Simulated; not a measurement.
**Ta5N6: Coordination and 181Ta quadrupole coupling**

Cell: a structure deposited in the COD whose atoms were relaxed with PBE, the cell held.

Space group P6_3/mcm (No. 193); a = 5.1760, c = 10.3530 Å, γ = 120.00°.

| site | Wyckoff | site symmetry | x | y | z |
| --- | --- | --- | --- | --- | --- |
| Ta1 | 4d | 3.2 | 0.3333 | 0.6667 | 0.0000 |
| Ta5 | 6g | m2m | 0.3248 | 0.0000 | 0.2500 |
| N | 12k | ..m | 0.3377 | 0.0000 | 0.6215 |

One atom of each set is listed.

Level of theory: DFT, PBEsol, plane waves and PAW, scalar-relativistic, 420 eV cutoff, Γ-centred 8×8×4 k-points, Fermi–Dirac smearing 0.05 eV.

Q(181Ta) = 3170 mb.

Problem. Order the Ta environments from the weakest to the strongest quadrupole coupling.
A. Ta1: 6 N at 2.13 Å
B. Ta5: 6 N at 2.17–2.20 Å

Solution. A (22.6 MHz, η = 0.00), B (721 MHz, η = 0.13).

An axis of threefold or higher order runs through Ta1, so V_zz lies along it and η is zero.

With no gap above 0.1 eV, as in a metal, the gradients converge slowly in k; expect changes of a tenth or more on a denser mesh. Without spin–orbit coupling the gradients at and beside Ta can be off by some per cent, at some sites by more.

Time and hardware: the run behind this (22 atoms in its input) took 6.8 s on 4 threads of AMD EPYC 9R45 (Zen 5), with a peak memory of 1.3 GiB. Command: `dft run input.yaml --threads 4 --pin off --max-ram 8192MiB --backend cpu --events-out ev --progress --plain --runs-dir out`. The host was shared, and the program was a development build.
